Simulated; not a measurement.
The calculation used DFT PBE, scalar-relativistic, plane waves, PAW. All cells share a 420 eV cutoff and Γ-centred k meshes spaced at most about 0.3 Å⁻¹ (about 0.25 or finer for metals, 2π included). No spin polarisation.

Temperature and zero-point effects are left out.

Problem. Order these relaxed structures of Zn₃CdS₄ by energy, lowest first, with the energy over the lowest of them.
A.

```
CELL_PARAMETERS angstrom
4.71361 0.00000 0.00000
0.00000 4.71361 0.00000
0.00000 0.00000 7.09249
ATOMIC_POSITIONS crystal
Zn 0.00000 0.00000 0.50000
Zn 0.50000 0.50000 0.26180
Zn 0.50000 0.50000 0.73820
Cd 0.00000 0.00000 0.00000
S 0.00000 0.50000 0.25797
S 0.50000 0.00000 0.25797
S 0.00000 0.50000 0.74203
S 0.50000 0.00000 0.74203
```

B.

```
CELL_PARAMETERS angstrom
-2.78417 2.78417 5.54408
2.78417 -2.78417 5.54408
2.78417 2.78417 -5.54408
ATOMIC_POSITIONS crystal
Zn 0.75000 0.25000 0.50000
Zn 0.50000 0.50000 0.00000
Zn 0.25000 0.75000 0.50000
Cd 0.00000 0.00000 0.00000
S 0.86671 0.39593 0.00000
S 0.60408 0.60408 0.47079
S 0.39593 0.86671 0.00000
S 0.13329 0.13329 0.52921
```

Solution. B (0 meV/atom), A (706 meV/atom). Forms: B I-42m; A P4/mmm. Counting S atoms around Cd and Zn (those within 1.25 times the shortest such distance or 1.15 times the sum of covalent radii, 1.27 where that leaves under three; the shortest distance is added where it exceeds 1.18 times the sum of covalent radii; a slash parts the counts of unlike sites): B has Zn 4, Cd 4; A has Zn 4/8 from 2.9 Å, Cd 8 from 3.0 Å. Both come from invented guesses. Shaken at random and relaxed again, B came back.

Cells without such a test can be saddle points. Some types were kept out of the candidates beforehand, so the set may lack a known form.
